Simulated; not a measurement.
Theory: DFT PBE, scalar-relativistic, plane waves, PAW. Settings: cutoff 420 eV, Γ-centred meshes spaced at most about 0.3 Å⁻¹, and about 0.25 Å⁻¹ or finer for metals (2π included), Gaussian smearing. Spin is collinear.

Temperature and zero-point effects are left out.

Two forms of EuH₄ were relaxed alike.

1. (parallel moments up to 6.1 μB)

```yaml
crystal:
  lattice:
    - [3.66360, 0.00000, 0.00000]
    - [-1.83180, 3.17277, 0.00000]
    - [0.00000, 0.00000, 3.86742]
  atoms:
    - { symbol: Eu, position: [0.00000, 0.00000, 0.50000] }
    - { symbol: H, position: [0.50000, 0.00000, 0.00000] }
    - { symbol: H, position: [0.00000, 0.50000, 0.00000] }
    - { symbol: H, position: [0.50000, 0.50000, 0.00000] }
    - { symbol: H, position: [0.00000, 0.00000, 0.00000] }
```

2. (parallel moments up to 6.1 μB)

```yaml
crystal:
  lattice:
    - [4.38103, 0.00000, 0.00000]
    - [-2.19052, 3.79409, 0.00000]
    - [0.00000, 0.00000, 4.43048]
  atoms:
    - { symbol: Eu, position: [0.00000, 0.00000, 0.00000] }
    - { symbol: H, position: [0.50000, 0.00000, 0.00000] }
    - { symbol: H, position: [0.00000, 0.50000, 0.00000] }
    - { symbol: H, position: [0.50000, 0.50000, 0.00000] }
    - { symbol: H, position: [0.00000, 0.00000, 0.50000] }
```

Problem. Which placement of the atoms is lower in energy, and by how much?

Solution. Cell 2 is lower, by 147 meV/atom. The two share one framework of sites and differ in which element sits where. Cell 1 has space group P6/mmm (No. 191), 9.0 Å³/atom and no gap on its mesh; cell 2 has space group P6/mmm (No. 191), 14.7 Å³/atom and no gap. Counting H atoms around Eu (those within 1.25 times the shortest such distance or 1.15 times the sum of covalent radii), cell 1 has Eu 2 and cell 2 has Eu 8. The lower one is the more open, so pressure narrows the difference. Even the lower one lies +0.39 eV/atom against the reference forms of the elements (uncorrected), so neither is stable at this level. Both come from invented guesses. The lowest form computed isn't among them: it has space group I4/mmm (No. 139), 9.5 Å³/atom and lies 0.66 eV/atom below the best shown.

With hydrogen, zero-point motion can shift such differences by 10 meV/atom or more. The 4f shell of Eu is treated without a Hubbard U, which places its levels poorly. Another magnetic order may lie lower.
